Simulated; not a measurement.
MgZnO2, ordered on the wurtzite lattice (P3m1) with 4 atoms a cell, relaxed with r2SCAN, was run under altered settings. All numbers are computed, without spin polarisation but where a row says otherwise.

```yaml
crystal:
  lattice:
    - [3.26070, 0.00000, 0.00000]
    - [-1.63035, 2.82385, 0.00000]
    - [0.00000, 0.00000, 5.12914]
  atoms:
    - { symbol: Mg, position: [0.33333, 0.66667, 0.99129] }
    - { symbol: Zn, position: [0.66667, 0.33333, 0.49741] }
    - { symbol: O, position: [0.33333, 0.66667, 0.37801] }
    - { symbol: O, position: [0.66667, 0.33333, 0.88328] }
```

The base run's other keys:
```yaml
kpoints:
  mp_grid: { grid: [6, 6, 4] }
hamiltonian:
  xc: pbe
scf:
  occupations: { method: fixed }
  n_extra_bands: 5
```

It takes 7 iterations with 953 plane waves at 420 eV and 24 k points, and leaves a mean stress of +4.93 GPa. The gap over this mesh is 1.822 eV.

Outcomes, with energy and stress as changes against the base:
```csv
setting,outcome,ΔF (meV/atom),Δ mean stress (GPa),gap on the mesh (eV),iterations
scf.occupations: methfessel_paxton 0.001,converged,0.0,0.00,1.822,7
scf.convergence.dr2_threshold: 0.0001,"converged, warned",0.0,0.0,1.823,6
accuracy: low,converged,0.0,0.00,1.822,7
basis.ecutwfc: 200,"converged, warned",+5223,+1.99,1.658,9
basis.ecutwfc: -100,refused,–,–,–,–
scf.n_extra_bands: 1,converged,0.0,0.00,1.822,7
basis.ecutrho_ratio: 2,"converged, warned",-5.6,+0.71,1.826,7
basis.ecutrho_ratio: 8,converged,0.0,0.00,1.822,7
scf.occupations: fermi_dirac 0.001,converged,0.0,0.00,1.822,7
accuracy: high,converged,0.0,0.00,1.822,11
scf.mixing.ndim: 1,converged,0.0,0.00,1.822,15
hamiltonian.xc: r2scan (cutoff then 500 eV),converged,–,-4.92,2.313,8
hamiltonian.xc: scan,refused,–,–,–,–
```
A dash marks a value that wasn't obtained or can't be compared. Stress is positive in compression.

- scf.convergence.dr2_threshold: 0.0001. It converges in 6 iterations against the base's 7. Even so loose a threshold leaves the results unchanged here, which can't be counted on. Warned: force scf threshold loose, stress scf threshold loose.
- basis.ecutwfc: 200. 311 plane waves in place of 953. The free energy moves by +5223 meV an atom, the mean stress by +1.99 GPa and the gap on the mesh by -0.164 eV (to 1.658). The basis is too small: these are errors of the cutoff. Warned: cutoff below recommended.
- basis.ecutwfc: -100. The input is refused before any iteration. Error: invalid value for `basis.ecutwfc`: must be finite and > 0; got -100 eV
- basis.ecutrho_ratio: 2. The free energy moves by -5.6 meV an atom, the mean stress by +0.71 GPa and the gap on the mesh by +0.004 eV (to 1.826). A density grid this coarse aliases the density, so the change is an error. Warned: cutoff below recommended.
- hamiltonian.xc: r2scan. The cutoff follows the functional, from 420 to 500 eV. The mean stress moves by -4.92 GPa and the gap on the mesh by +0.490 eV (to 2.313). It's another functional on the same cell, so totals aren't comparable.
- hamiltonian.xc: scan. It is rejected at once. Error: YAML parse error: line 14 column 7: hamiltonian.xc: unknown variant `scan`, expected one of […]

Within 1 meV an atom, 0.1 GPa and 0.005 eV of the base stay: scf.occupations: methfessel_paxton 0.001; scf.convergence.dr2_threshold: 0.0001; accuracy: low; scf.n_extra_bands: 1; basis.ecutrho_ratio: 8; scf.occupations: fermi_dirac 0.001; accuracy: high; scf.mixing.ndim: 1.

Run times: 12 of the runs behind this (inputs of 4 atoms) needed 0.89 to 2.6 s of wall time each (median 1.4 s), on 4 threads (processor not recorded). Of these: PBE single point, 1.3 s. Launch command: `dft run input.yaml --threads 4 --pin off --max-ram 3686MiB --backend cpu --events-out ev --progress --plain --runs-dir out`. The program was a development build.
